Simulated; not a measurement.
**PtI$_{4}$: settings compared**

Launch command:

```bash
dft run input.yaml --threads 1 --pin off --max-ram 2560MiB --backend cpu --events-out ev --progress --plain --runs-dir out
```

Input:

```yaml
crystal:
  lattice:
    - [5.92290585, 0.0477761, 0.33164296]
    - [0.0477761, 5.96468217, 0.11630428]
    - [0.33164296, 0.11630428, 6.07435927]
  atoms:
    - { symbol: Pt, position: [0.002053, 0.004081, 0.995682] }
    - { symbol: I, position: [0.244943, 0.237863, 0.272423] }
    - { symbol: I, position: [0.761007, 0.719209, 0.253726] }
    - { symbol: I, position: [0.2668, 0.763901, 0.724771] }
    - { symbol: I, position: [0.765117, 0.239713, 0.755725] }
kpoints:
  mp_grid: { grid: [3, 3, 3], shift: [0.0, 0.0, 0.0] }
magnetization:
  spin_polarized: false
scf:
  occupations: { method: fermi_dirac, width: 0.1375 }
hamiltonian:
  pseudopotentials: { kind: paw }
  xc: pbe
basis:
  ecutwfc: 420
output:
  forces: true
  stress: true
  eigenvalues: true
  write_density: true
  write_potential: true
  elf: true
  volumetric_format: npy
```

Origin of the cell: a known structure type with other elements, at an estimated volume, so it need not be a known compound.

Output of this run (shortened):

```
band count auto-derived: 53 (N_el = 86.0; filled up to band 43; 52 by the electrons, moments and atoms)
Pseudopotentials: kind: paw
Pseudopotential: Pt, paw, valence charge 18, recommended cutoff 420 eV (normal), Pt.paw
Pseudopotential: I, paw, valence charge 17, recommended cutoff 420 eV (normal), I.paw
Functional definition: PBE
  exchange = pbe_x(kappa = kappa, mu = beta*pi^2/3)
  correlation = pbe_c(beta = beta)
Crystal: 5 atoms, lattice volume = 213.850 Å³
Basis set: ecut = 420 eV, 4155 PW (Γ), exchange–correlation on 80×80×90 points (8 copies of the dense FFT grid, shifted against one another)
Bands: 53, of which v1, the nominal top of the filled ones, is band 43 counted from 1 (42 counted from 0)
Symmetry: 1 space group operations
Space group: P1 (ITA 1), of the structure as read, at distance tolerance 6.0e-5 Å
[… 5 lines left out …]
Initial density: superposition of atomic densities (neutral atoms: chi_scale 0, normalization atom), corrected by the library's trained network
Functional: x = pbe(κ = 0.804, μ = 0.219515), c = pbe(β = 0.066725)
SCF iter   1: F=—  HF=-42573.778083 eV  Δρ=2.54e-3  dr2=1.27e-2  defer=32
SCF iter   2: F=—  HF=-42573.779267 eV  Δρ=1.02e-3  dr2=1.81e-3  defer=33
SCF iter   3: F=—  HF=-42573.779232 eV  Δρ=4.20e-4  dr2=4.92e-4  defer=33
SCF iter   4: F=—  HF=-42573.779122 eV  Δρ=1.25e-4  dr2=4.23e-5  defer=33
SCF iter   5: F=—  HF=-42573.779059 eV  Δρ=3.60e-5  dr2=5.18e-6  defer=33
SCF iter   6: F=—  HF=-42573.779059 eV  Δρ=1.67e-5  dr2=8.78e-7  defer=33
SCF iter   7: F=—  HF=-42573.779059 eV  Δρ=5.37e-6  dr2=1.63e-7  defer=33
SCF iter   8: F=-42573.779059 eV  HF=-42573.779059 eV  Δρ=2.51e-6  dr2=2.82e-8
SCF 1 converged in 8 iterations: F = -42573.779059 eV  dr2 = 2.82e-8
SCF converged after 8 iterations
Free energy (F): -42573.779059 eV
Harris-Foulkes:  -42573.779059 eV  (|F-HF|=2.29e-8)
Internal energy: -42573.323895 eV  (E = F + TS)
E sigma→0 (E₀):  -42573.551477 eV
Entropy (-TS):   -0.455163 eV (-91.033 meV/atom)
Fermi energy:    4.827229 eV
--- Per-component energies (eV) ---
  E_band       = -2049.409129
  E_kinetic    = 1387.010776
  E_local      = -11895.585229  (includes V_loc(G=0)·N_el)
  E_nonlocal   = -164.958385
  E_hartree    = 5691.165990
  E_xc         = -768.519598
  E_vxc        = -809.485025  (∫ρ·V_xc dr)
  E_paw        = -28715.733988  (= ΣΔE_a)
  E_vpaw       = -1948.728845  (= ΣTr[D̂ρ^β])
  E_aug_tail   = 0.000163  (compensation charges beyond the density's cutoff)
  E_ewald      = -8106.703624
  E_smearing   = -0.455163  (= −TS)
  Σ components = -42573.779059   (vs F -42573.779059, Δ=0.00e0)
--- Forces (eV/Å), atoms counted from 1 ---
  atom   1  Pt     0.704213    -0.130247     0.798149
  atom   2  I     -0.440544    -0.390899    -0.609817
  atom   3  I      0.000172     0.115645     0.084939
  atom   4  I     -0.017692     0.069313     0.053305
  atom   5  I     -0.246164     0.336206    -0.326575
  max |Σ_I F_I| component: 1.91e-5 eV/Å
--- Stress (GPa, compression-positive) ---
       -0.733141      -0.856335      -0.248284
       -0.856335      -0.661039      -1.012281
       -0.248284      -1.012281      -0.516551
  P = ⅓ Tr σ = -0.6369 GPa (-6.369 kbar)
```

The same input was run again with these changes:

1. `hamiltonian.dispersion` default → d3bjatm; `kpoints.mp_grid.shift` [0.0, 0.0, 0.0] → [0.5, 0.5, 0.5]; `scf.occupations.method` fermi_dirac → cold; `scf.occupations.width` 0.1375 → 0.025
2. `scf.n_extra_bands` default → 32; `scf.occupations.method` fermi_dirac → methfessel_paxton; `scf.occupations.width` 0.1375 → 0.05
3. `kpoints.mp_grid.grid` [3, 3, 3] → [4, 4, 4]; `scf.mixing.preconditioner` default → none; `scf.initial_density.chi_scale` default → 0.3
4. `basis.ecutwfc` 420 → "120 eV"; `scf.max_iter` default → 60

```csv
run,end,SCF iterations,P (GPa),max force component (eV/Å),moment (μB),ΔE(σ→0) (meV/atom)
base,converged,8,-0.64,0.798,–,0
1,converged,13,-2.06,0.768,–,–
2,converged,12,-0.86,0.799,–,4.93
3,converged,14,-0.65,0.794,–,-1.87
4,converged,14,-11.13,4.703,–,235734.66
```

Energies are compared only where functional, datasets, charge and starting cell are the same.

Not properties of the system: run 4 (a cutoff far too low).

Caveats of the base run: no moments, though an odd count or open d shells may carry them; no spin-orbit coupling, though heavy elements are present; the k mesh is coarse if the cell is a metal.

Run 4: the cutoff lies below the datasets' advice.

Time of the base run: 24 s on 1 thread of Arm Neoverse V1 (shared host), peak memory 0.43 GiB, from the program's own first density.
